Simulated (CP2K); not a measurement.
# TiO (P4/mmm) in CP2K: reference runs

Aim: a first look at TiO with PBE, on the cell as given and on a disturbed one.

Program: CP2K 2026.2. These are calculated values, not measurements. Logs are shortened: lines on timing, memory, paths and dates and some standing lists are left out, and cuts for length are marked.

### 1 The crystal as given

It takes space group P4/mmm (No. 123, tetragonal). Conventional cell: a = 3.009 Å, b = 3.009 Å, c = 3.680 Å, α = 90.00°, β = 90.00°, γ = 90.00°. Ti (site symmetry 4/mmm) has 2 O at 1.84 Å as nearest neighbours. O (site symmetry 4/mmm) has 2 Ti at 1.84 Å as nearest neighbours.

The cell was built by a generator and needn't be a form met in nature.

### 2 Single point, PBE

The input, tio_scf.inp:

```
&GLOBAL
  PROJECT tio_scf
  RUN_TYPE ENERGY_FORCE
  PRINT_LEVEL LOW
&END GLOBAL
&FORCE_EVAL
  METHOD QS
  STRESS_TENSOR ANALYTICAL
  &DFT
    BASIS_SET_FILE_NAME BASIS_MOLOPT_UZH
    POTENTIAL_FILE_NAME POTENTIAL_UZH
    &MGRID
      CUTOFF 600
      REL_CUTOFF 60
      NGRIDS 5
    &END MGRID
    &QS
      METHOD GPW
      EPS_DEFAULT 1.0E-10
    &END QS
    &KPOINTS
      SCHEME MONKHORST-PACK 9 9 7
      GAMMA_CENTERED T
      SYMMETRY T
      SYMMETRY_BACKEND SPGLIB
    &END KPOINTS
    &SCF
      SCF_GUESS ATOMIC
      EPS_SCF 1.0E-6
      MAX_SCF 100
      ADDED_MOS 13
      CHOLESKY OFF
      EPS_EIGVAL 1.0E-7
      &DIAGONALIZATION ON
        ALGORITHM STANDARD
      &END DIAGONALIZATION
      &MIXING ON
        METHOD BROYDEN_MIXING
        ALPHA 0.4
        BETA 1.5
        NBUFFER 8
      &END MIXING
      &SMEAR ON
        METHOD FERMI_DIRAC
        ELECTRONIC_TEMPERATURE [K] 580.226
      &END SMEAR
    &END SCF
    &XC
      &XC_FUNCTIONAL PBE
      &END XC_FUNCTIONAL
    &END XC
    &PRINT
      &KPOINTS ON
      &END KPOINTS
      &MULLIKEN ON
      &END MULLIKEN
      &MO ON
        ENERGIES T
        OCCUPATION_NUMBERS T
        &EACH
          QS_SCF 0
        &END EACH
        ADD_LAST NUMERIC
      &END MO
      &LOWDIN ON
      &END LOWDIN
      &HIRSHFELD ON
        SHAPE_FUNCTION DENSITY
      &END HIRSHFELD
    &END PRINT
  &END DFT
  &SUBSYS
    &CELL
      A 3.0093900000 0.0000000000 0.0000000000
      B 0.0000000000 3.0093900000 0.0000000000
      C 0.0000000000 0.0000000000 3.6804200000
      PERIODIC XYZ
    &END CELL
    &COORD
      SCALED
      Ti  0.0000000000 0.0000000000 0.0000000000
      O   0.0000000000 0.0000000000 0.5000000000
    &END COORD
    &KIND Ti
      BASIS_SET TZVP-MOLOPT-PBE-GTH-q12
      POTENTIAL GTH-PBE-q12
    &END KIND
    &KIND O
      BASIS_SET TZVP-MOLOPT-PBE-GTH-q6
      POTENTIAL GTH-PBE-q6
    &END KIND
    &PRINT
      &ATOMIC_COORDINATES ON
      &END ATOMIC_COORDINATES
      &CELL ON
      &END CELL
    &END PRINT
  &END SUBSYS
  &PRINT
    &FORCES ON
    &END FORCES
    &STRESS_TENSOR ON
    &END STRESS_TENSOR
  &END PRINT
&END FORCE_EVAL
```

Potentials or basis: POTENTIAL_UZH Ti GTH-PBE-q12, O GTH-PBE-q6; TZVP-MOLOPT-PBE-GTH basis.

Run with:

```console
OMP_NUM_THREADS=1 cp2k.psmp -i tio_scf.inp -o tio_scf.out
```

tio_scf.out:

```text

 CP2K| version string:                                       CP2K version 2026.2
 CP2K| Input file name                                               tio_scf.inp

 GLOBAL| Force Environment number                                              1
 GLOBAL| Basis set file name                                    BASIS_MOLOPT_UZH
 GLOBAL| Potential file name                                       POTENTIAL_UZH
 GLOBAL| MM Potential file name                                     MM_POTENTIAL
 GLOBAL| Coordinate file name                                      __STD_INPUT__
 GLOBAL| Method name                                                        CP2K
 GLOBAL| Project name                                                    tio_scf
 GLOBAL| Run type                                                   ENERGY_FORCE
 GLOBAL| FFT library                                                       FFTW3
[... 6 lines left out ...]
 GLOBAL| Total number of message passing processes                             1
 GLOBAL| Number of threads for this process                                    1
 GLOBAL| CPU model name                                                  UNKNOWN

 CELL| Volume [angstrom^3]:                                            33.331459
 CELL| Vector a [angstrom]:       3.009     0.000     0.000   |a| =     3.009390
 CELL| Vector b [angstrom]:       0.000     3.009     0.000   |b| =     3.009390
 CELL| Vector c [angstrom]:       0.000     0.000     3.680   |c| =     3.680420
 CELL| Angle (b,c), alpha [degree]:                                    90.000000
 CELL| Angle (a,c), beta  [degree]:                                    90.000000
 CELL| Angle (a,b), gamma [degree]:                                    90.000000
 CELL| Numerically orthorhombic:                                             YES
 CELL| Periodicity                                                           XYZ

 CELL_REF| Volume [angstrom^3]:                                        33.331459
 CELL_REF| Vector a [angstrom     3.009     0.000     0.000   |a| =     3.009390
 CELL_REF| Vector b [angstrom     0.000     3.009     0.000   |b| =     3.009390
 CELL_REF| Vector c [angstrom     0.000     0.000     3.680   |c| =     3.680420
 CELL_REF| Angle (b,c), alpha [degree]:                                90.000000
 CELL_REF| Angle (a,c), beta  [degree]:                                90.000000
 CELL_REF| Angle (a,b), gamma [degree]:                                90.000000
 CELL_REF| Numerically orthorhombic:                                         YES
 CELL_REF| Periodicity                                                       XYZ

[... 9 lines left out ...]

  Total number of            - Atomic kinds:                                   2
                             - Atoms:                                          2
                             - Shell sets:                                     2
                             - Shells:                                        18
                             - Primitive Cartesian functions:                 11
                             - Cartesian basis functions:                     59
                             - Spherical basis functions:                     52

  Maximum angular momentum of- Orbital basis functions:                        3
                             - Local part of the GTH pseudopotential:          2
                             - Non-local part of the GTH pseudopotential:      3

 MODULE QUICKSTEP: ATOMIC COORDINATES IN ANGSTROM

   Atom Kind Element         X             Y             Z       Z(eff)     Mass
      1    1 Ti   22      0.000000      0.000000      0.000000  12.0000  47.8670
      2    2 O     8      0.000000      0.000000      1.840210   6.0000  15.9994

 SCF PARAMETERS         Density guess:                                    ATOMIC
[... 9 lines left out ...]
                        --------------------------------------------------------
                        level_shift [a.u.]:                             0.000000
                        added MOs                                        13    0
                        --------------------------------------------------------
                        Mixing method:                            BROYDEN_MIXING
                                                charge density mixing in g-space
                        --------------------------------------------------------
                        Smear method:                                FERMI_DIRAC
                        Electronic temperature [K]:                        580.2
                        Electronic temperature [a.u.]:                  1.84E-03
                        Accuracy threshold:                             1.00E-10
                        --------------------------------------------------------
                        No outer SCF

 *******************************************************************************
                                    Kpoints
 *******************************************************************************
 BRILLOUIN| K-point scheme                                        Monkhorst-Pack
 BRILLOUIN| K-Point grid                                             9    9    7
 BRILLOUIN| Gamma-centered k-point mesh                                     ON
 BRILLOUIN| K-point symmetry accuracy                               0.100000E-05
 BRILLOUIN| K-Point point group symmetrization                                ON
 BRILLOUIN| Symmetry backend                                             SPGLIB
 BRILLOUIN| Symmetry reduction method                                    SPGLIB
 BRILLOUIN| Wavefunction type                                            COMPLEX
 BRILLOUIN| List of Kpoints [2 Pi/Bohr]                                       60
 BRILLOUIN| Number           Weight            X              Y              Z
 BRILLOUIN|     1           0.01411       -0.44444       -0.44444       -0.42857
 BRILLOUIN|     2           0.01411       -0.44444       -0.44444       -0.28571
 BRILLOUIN|     3           0.01411       -0.44444       -0.44444       -0.14286
 BRILLOUIN|     4           0.00705       -0.44444       -0.44444        0.00000
 BRILLOUIN|     5           0.02822       -0.44444       -0.33333       -0.42857
 BRILLOUIN|     6           0.02822       -0.44444       -0.33333       -0.28571
[... 32 lines left out ...]
 BRILLOUIN|    39           0.01411       -0.22222       -0.22222       -0.14286
 BRILLOUIN|    40           0.00705       -0.22222       -0.22222        0.00000
 [... further k-points ...]
 *******************************************************************************

 Extrapolation method: initial_guess

 Number of electrons:                                                         18
 Number of occupied orbitals:                                                  9
 Number of molecular orbitals:                                                22

 Number of orbital functions:                                                 52
 Number of independent orbital functions:                                     52

 SCF WAVEFUNCTION OPTIMIZATION

  Step     Update method      Time    Convergence         Total energy    Change
  ------------------------------------------------------------------------------
     1 NoMix/Diag. 0.40E+00    3.4     0.90492326       -74.2449438507 -7.42E+01
     2 Broy./Diag. 0.40E+00    2.6     0.15344695       -73.4672831097  7.78E-01
     3 Broy./Diag. 0.40E+00    2.6     0.09382326       -73.9722018458 -5.05E-01
     4 Broy./Diag. 0.40E+00    2.6     0.02962806       -74.0280782116 -5.59E-02
     5 Broy./Diag. 0.40E+00    2.6     0.03475775       -74.1402615088 -1.12E-01
     6 Broy./Diag. 0.40E+00    2.6     0.00869160       -74.1353099765  4.95E-03
     7 Broy./Diag. 0.40E+00    2.6     0.00657490       -74.1156196723  1.97E-02
     8 Broy./Diag. 0.40E+00    2.6     0.00491712       -74.1346496901 -1.90E-02
     9 Broy./Diag. 0.40E+00    2.6     0.00175610       -74.1458746728 -1.12E-02
    10 Broy./Diag. 0.40E+00    2.6     0.00102317       -74.1410533507  4.82E-03
    11 Broy./Diag. 0.40E+00    2.6     0.00040736       -74.1392071329  1.85E-03
    12 Broy./Diag. 0.40E+00    2.6     0.00006002       -74.1389454387  2.62E-04
    13 Broy./Diag. 0.40E+00    2.6     0.00005320       -74.1388953970  5.00E-05
    14 Broy./Diag. 0.40E+00    2.6     0.00000837       -74.1388115313  8.39E-05
    15 Broy./Diag. 0.40E+00    2.6     0.00001053       -74.1387909348  2.06E-05
    16 Broy./Diag. 0.40E+00    2.7     0.00000109       -74.1387873907  3.54E-06
    17 Broy./Diag. 0.40E+00    2.6     0.00000042       -74.1387885484 -1.16E-06

  *** SCF run converged in    17 steps ***

  Electronic density on regular grids:        -17.9999999999        0.0000000001
  Core density on regular grids:               17.9999999994       -0.0000000006
  Total charge density on r-space grids:       -0.0000000005
  Total charge density g-space grids:          -0.0000000005

  Overlap energy of the core charge distribution:               0.00000000000065
  Self energy of the core charge distribution:               -148.16776588002651
  Core Hamiltonian energy:                                     38.85751246802359
  Hartree energy:                                              45.95089704618182
  Exchange-correlation energy:                                -10.77893475657901
  Electronic entropic energy:                                  -0.00049742653416
  Fermi energy:                                                 0.20406866592682

  Total energy:                                               -74.13878854844864
  Total energy (extrapolated to T->0):                        -74.13853983518156

 MO| EIGENVALUES AND OCCUPATION NUMBERS FOR K POINT 1
 MO|
 MO|  Index      Eigenvalue [a.u.]        Eigenvalue [eV]             Occupation
 MO|      1              -1.893423             -51.522653               2.000000
 MO|      2              -1.029044             -28.001706               2.000000
 MO|      3              -1.025671             -27.909926               2.000000
 MO|      4              -1.025651             -27.909395               2.000000
 MO|      5              -0.410062             -11.158366               2.000000
 MO|      6              -0.002810              -0.076475               2.000000
[... 378 lines left out ...]
 MO|     21               1.103902              30.038695               0.000000
 MO|     22               1.126371              30.650117               0.000000
 MO| Sum:                                                              17.972380
 MO| E(Fermi):            0.204069 a.u.          5.552991 eV

 [... the levels of further k-points ...]

 !-----------------------------------------------------------------------------!
                     Mulliken Population Analysis

 #  Atom  Element  Kind  Atomic population                           Net charge
       1     Ti       1         11.473761                              0.526239
       2     O        2          6.526239                             -0.526239
 # Total charge                             18.000000                 -0.000000

 !-----------------------------------------------------------------------------!

 !-----------------------------------------------------------------------------!
                           Hirshfeld Charges

  #Atom  Element  Kind  Ref Charge     Population                    Net charge
      1       Ti     1      12.000         11.685                         0.315
      2       O      2       6.000          6.315                        -0.315

  Total Charge                                                           -0.000
 !-----------------------------------------------------------------------------!

 LOWDIN POPULATION ANALYSIS

 #  Atom  Element  Kind  Atomic population                           Net charge
       1     Ti       1         12.556397                             -0.556397
       2     O        2          5.443603                              0.556397
 # Total charge                             18.000000                 -0.000000

 ENERGY| Total FORCE_EVAL ( QS ) energy [hartree]            -74.138788833558891

 FORCES| Atomic forces [hartree/bohr]
 FORCES|   Atom     x               y               z               |f|
 FORCES|      1  1.24713424E-10  1.25478056E-10  1.97142265E-10   2.64883471E-10
 FORCES|      2  1.11702625E-10  1.10942153E-10 -3.74273439E-10   4.06037246E-10
 FORCES| Sum     2.36416050E-10  2.36420209E-10 -1.77131175E-10
 FORCES| Total atomic force                                       3.78368229E-10

 STRESS| Analytical stress tensor [bar]
 STRESS|                        x                   y                   z
 STRESS|      x        2.25062099950E+03   7.74876033926E-05  -3.19544588734E-05
 STRESS|      y        7.74876033926E-05   2.25062099940E+03  -3.19091007080E-05
 STRESS|      z       -3.19544588734E-05  -3.19091007080E-05   1.69376717152E+04
 STRESS| 1/3 Trace                                             7.14630457135E+03
 STRESS| Determinant                                           8.57943018715E+10

 STRESS| Eigenvectors and eigenvalues of the analytical stress tensor [bar]
 STRESS|                        1                   2                   3
 STRESS| Eigenvalues   2.25062092196E+03   2.25062107694E+03   1.69376717152E+04
 STRESS|      x          -0.706894723679      0.707318775118     -0.000000002176
 STRESS|      y           0.707318775118      0.706894723679     -0.000000002173
 STRESS|      z          -0.000000000001      0.000000003075      1.000000000000
```

Wall time 51 s (1 thread of Arm Neoverse V1, shared host); peak memory 0.31 GiB.

What came out:

- Free energy: -2017.4190 eV
- Pressure: 0.7 GPa
- Band gap on the k mesh: none (metal or under the smearing width)
- Mulliken charges: Ti +0.53; O -0.53 e
- Hirshfeld charges: Ti +0.32; O -0.32 e

Caveat: Mulliken charges move with the basis; the basis of atomic orbitals isn't converged, which shifts pressures, moduli and gaps; semilocal functionals often make such compounds metallic where correlation or magnetic order opens a gap, which also shifts bond lengths.

### 3 Single point, PBE (atoms moved at random, drawn with an rms of 0.05 Å)

tio_scf.inp: that of step 2 with these lines changed.

```diff
@@ -48,3 +48,7 @@
     &XC
-      &XC_FUNCTIONAL PBE
+      &XC_FUNCTIONAL
+        &GGA_X_PBE
+        &END GGA_X_PBE
+        &GGA_C_PBE
+        &END GGA_C_PBE
       &END XC_FUNCTIONAL
@@ -69,2 +73,11 @@
       &END HIRSHFELD
+      &E_DENSITY_CUBE ON
+        STRIDE 2
+      &END E_DENSITY_CUBE
+      &V_HARTREE_CUBE ON
+        STRIDE 2
+      &END V_HARTREE_CUBE
+      &ELF_CUBE ON
+        STRIDE 2
+      &END ELF_CUBE
     &END PRINT
@@ -73,5 +86,4 @@
     &CELL
-      A 3.0093900000 0.0000000000 0.0000000000
-      B 0.0000000000 3.0093900000 0.0000000000
-      C 0.0000000000 0.0000000000 3.6804200000
+      ABC 3.0093900000 3.0093900000 3.6804200000
+      ALPHA_BETA_GAMMA 90.0000000000 90.0000000000 90.0000000000
       PERIODIC XYZ
@@ -80,4 +92,4 @@
       SCALED
-      Ti  0.0000000000 0.0000000000 0.0000000000
-      O   0.0000000000 0.0000000000 0.5000000000
+      Ti  0.0107780000 -0.0057140000 -0.0093440000
+      O   0.0000130000 0.0180340000 0.4981710000
     &END COORD
```

Potentials or basis: POTENTIAL_UZH Ti GTH-PBE-q12, O GTH-PBE-q6; TZVP-MOLOPT-PBE-GTH basis.

Run with:

```console
OMP_NUM_THREADS=1 cp2k.psmp -i tio_scf.inp -o tio_scf.out
```

tio_scf.out:

```text

 CP2K| version string:                                       CP2K version 2026.2
 CP2K| Input file name                                               tio_scf.inp

 GLOBAL| Force Environment number                                              1
 GLOBAL| Basis set file name                                    BASIS_MOLOPT_UZH
 GLOBAL| Potential file name                                       POTENTIAL_UZH
 GLOBAL| MM Potential file name                                     MM_POTENTIAL
 GLOBAL| Coordinate file name                                      __STD_INPUT__
 GLOBAL| Method name                                                        CP2K
 GLOBAL| Project name                                                    tio_scf
 GLOBAL| Run type                                                   ENERGY_FORCE
 GLOBAL| FFT library                                                       FFTW3
[... 6 lines left out ...]
 GLOBAL| Total number of message passing processes                             1
 GLOBAL| Number of threads for this process                                    1
 GLOBAL| CPU model name                                                  UNKNOWN

 CELL| Volume [angstrom^3]:                                            33.331459
 CELL| Vector a [angstrom]:       3.009     0.000     0.000   |a| =     3.009390
[... 599 lines left out ...]

               ----- ELF is computed on the real space grid -----

 ELF is written in Cube    file format to the file:

 tio_scf-ELF_S1-1_0.cube

 ENERGY| Total FORCE_EVAL ( QS ) energy [hartree]            -74.138909690535968

 FORCES| Atomic forces [hartree/bohr]
 FORCES|   Atom     x               y               z               |f|
 FORCES|      1  1.65345202E-03 -3.74640308E-03  6.62063083E-03   7.78474099E-03
 FORCES|      2 -1.64826937E-03  4.84777378E-03 -6.04468328E-03   7.92186206E-03
 FORCES| Sum     5.18264824E-06  1.10137070E-03  5.75947551E-04
 FORCES| Total atomic force                                       1.24288368E-03

 STRESS| Analytical stress tensor [bar]
 STRESS|                        x                   y                   z
 STRESS|      x        2.24869471865E+03  -4.36004182104E+02   2.55014393731E+02
 STRESS|      y       -4.36004182104E+02   1.99019155772E+03  -5.64028448402E+02
 STRESS|      z        2.55014393731E+02  -5.64028448402E+02   9.12965057561E+03
 STRESS| 1/3 Trace                                             4.45617895066E+03
 STRESS| Determinant                                           3.84033112607E+10

 STRESS| Eigenvectors and eigenvalues of the analytical stress tensor [bar]
 STRESS|                        1                   2                   3
 STRESS| Eigenvalues   1.65216266406E+03   2.53041181312E+03   9.18596237479E+03
 STRESS|      x           0.577868502020      0.815065235332      0.041673211134
 STRESS|      y           0.815060159834     -0.573744691613     -0.080585139429
 STRESS|      z           0.041772361962     -0.080533787935      0.995876186469
```

It took 78 s on 1 thread of Arm Neoverse V1, shared host; peak memory 0.35 GiB.

Results:

```
Free energy            : -2017.4223 eV
Pressure               : 0.4 GPa
Largest force          : 0.407 eV/Å
Band gap on the k mesh : none (metal or under the smearing width)
Mulliken charges       : Ti +0.52; O -0.52 e
Hirshfeld charges      : Ti +0.32; O -0.32 e
```

Forces in eV/Å, atoms in the order of the input:
```
Ti   0.085 -0.193  0.340
O   -0.085  0.249 -0.311
```

Caveat: Mulliken charges move with the basis; the basis of atomic orbitals isn't converged, which shifts pressures, moduli and gaps; semilocal functionals often make such compounds metallic where correlation or magnetic order opens a gap, which also shifts bond lengths.
